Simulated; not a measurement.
The calculation used DFT PBE, scalar-relativistic, plane waves, PAW. All cells share a 420 eV cutoff and Γ-centred k meshes spaced at most about 0.3 Å⁻¹ (about 0.25 or finer for metals, 2π included). No spin polarisation in the final relaxations.

All energies are static (0 K, no zero-point motion).

Compare these two cells of IrRh₂, each relaxed at this level.

A.

```yaml
crystal:
  lattice:
    - [2.73187, 0.00000, 0.00000]
    - [-1.36594, 2.36587, 0.00000]
    - [0.00000, 0.00000, 13.22353]
  atoms:
    - { symbol: Ir, position: [0.33333, 0.66667, 0.75000] }
    - { symbol: Ir, position: [0.66667, 0.33333, 0.25000] }
    - { symbol: Rh, position: [0.33333, 0.66667, 0.08403] }
    - { symbol: Rh, position: [0.33333, 0.66667, 0.41597] }
    - { symbol: Rh, position: [0.66667, 0.33333, 0.91597] }
    - { symbol: Rh, position: [0.66667, 0.33333, 0.58403] }
```

B.

```yaml
crystal:
  lattice:
    - [2.71726, 0.00000, 0.00000]
    - [-1.35863, 2.35322, 0.00000]
    - [0.00000, 0.00000, 6.65794]
  atoms:
    - { symbol: Ir, position: [0.00000, 0.00000, 0.50000] }
    - { symbol: Rh, position: [0.66667, 0.33333, 0.83233] }
    - { symbol: Rh, position: [0.33333, 0.66667, 0.16767] }
```

Question: Which is lower in energy, and by how much?

Answer: B is lower, by 44 meV/atom. A has Ir and Rh ordered on hcp sites, space group P6_3/mmc (No. 194), 14.2 Å³/atom and no gap on its mesh; B has Ir and Rh ordered on fcc sites, space group P-3m1 (No. 164), 14.2 Å³/atom and no gap. In A, around Ir lie 6 Rh at 2.70 Å and 6 Ir at 2.73 Å; Rh has 3 Ir at 2.70 Å and 9 Rh at 2.73 Å. In B, around Ir lie 6 Rh at 2.71 Å and 6 Ir at 2.72 Å; around Rh lie 3 Ir at 2.71 Å and 9 Rh at 2.72–2.73 Å. Both come from invented guesses.

Spin–orbit coupling, which can matter for Ir, is left out. Cells relaxed within their symmetry can be saddle points.

Run times: of two of the runs behind this (PBE cell relaxation; inputs of 3 to 6 atoms), the shorter needed 2 min of wall time and the longer 4 min, on one thread of Intel Xeon Platinum 8259CL (Skylake/Cascade Lake). Launch command: `dft run input.yaml --threads 1 --pin off --max-ram 2560MiB --backend cpu --events-out ev --progress --plain --runs-dir out`. The hosts were shared with other jobs. The program was a development build.
